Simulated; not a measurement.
# VP2 (CdI2-type structure)

Level of theory: DFT, PBE, scalar-relativistic, collinear spin; plane waves to 420 eV with PAW datasets, 12×12×8 k-mesh, Gaussian smearing of 0.05 eV; PAW files: the program's generated set soft_2.

```
V P
1.0
     3.00201    0.00000    0.00000
    -1.50100    2.59981    0.00000
     0.00000    0.00000    5.21460
V P
1 2
Direct
  0.00000 0.00000 0.00000
  0.33333 0.66667 0.31736
  0.66667 0.33333 0.68264
```

The structure was built from a prototype; whether the compound forms in it isn't claimed.

Magnetic state: non-magnetic, site spin moments none.

The cell is relaxed to zero pressure at this level.

Path: Γ–M–K–Γ–A–L–H–A | L–M | H–K, with Γ = (0.000, 0.000, 0.000), M = (0.500, 0.000, 0.000), K = (0.333, 0.333, 0.000), A = (0.000, 0.000, 0.500), L = (0.500, 0.000, 0.500), H = (0.333, 0.333, 0.500) in reciprocal vectors of the calculation's cell.

Problem. Is it a metal or an insulator, and if it has a gap, where are the band edges on this path?

Solution. A metal: bands cross the Fermi level.

Bands as a text map, energy in eV from the Fermi level (dashes), each leg drawn with the same width, + spin up, o spin down, # both:
```
  4.86 | #   #          #      #          # #          #   ##              
  4.57 |#         #        ###        ## # #   #    #     #  ##        #   
  4.29 |#     #           ######       ##            ###      #            
  4.00 |##     #####   # #   #  #     # #     #        #     # ####     #  
  3.71 |           ##   ##    #  ##  #               #  #                # 
  3.43 |  #          # #       #   ##    #   #        #  #  #              
  3.14 | # #        ###         #      #             ##     ###           #
  2.86 |    #  ##### #      #    ##   ##########   ##  #  ##   ####      # 
  2.57 | ##  ##     #  #    #      ###  ####    ###     ###        ###     
  2.29 |       #####    #                  ##        #    #########   ###  
  2.00 |   # ##      ##  # #         #       ##         #              ####
  1.71 |    #      ##  #  #               ## # #    #     ###         #    
  1.43 |  #       #     #             #####   # ####   #    #      ###     
  1.14 |         #         #             #  #  ##  # ##      #             
  0.86 |##               #   ########   #           #    #    #            
  0.57 | ####   #           #        #       #          #      #           
  0.29 |  ## ###          ##          ##                       ####        
  0.00 |----#-------------##------------------#-------#---------#----------
 -0.29 |#### ###           ####                #    ## #         ##        
 -0.57 |   #             #     #      #                                    
 -0.86 |### #####       # ##############        #  #   ###       ##        
 -1.14 | # #    #####  #    #    #     ########  #    ##  ###   #          
 -1.43 |     #       ##  #              ##     ####  #       ###   ####  ##
 -1.71 |  #             ###       #     # ##       ## #   #####        ### 
 -2.00 |    # #  #######   #           #    #       #          #          #
 -2.29 |     # #####    #          #  ## #   #       # #       ####    #   
 -2.57 |      ####                  ##    #   #         ##   ##  ##   #    
 -2.86 |   #              #                ######  #  #   ###        #     
        Γ      M      K      Γ      A      L      H      AL       MH      K
```

The calculation's cell holds 23 valence electrons, an odd number. Without magnetic order each band takes two, so one stays part-filled and the crystal must be a metal. (Only strong correlation, outside this picture, could make a Mott insulator of it.)

Time and hardware: the run behind this (3 atoms in its input, 2 SCF iterations) took 31 s of wall time on 2 threads of Arm Neoverse V1, with a peak memory of 0.63 GiB. The command was `dft run input.yaml --threads 2 --pin off --max-ram 2662MiB --backend cpu --events-out ev --progress --plain --runs-dir out`. The host was shared with other jobs. The program was a development build.
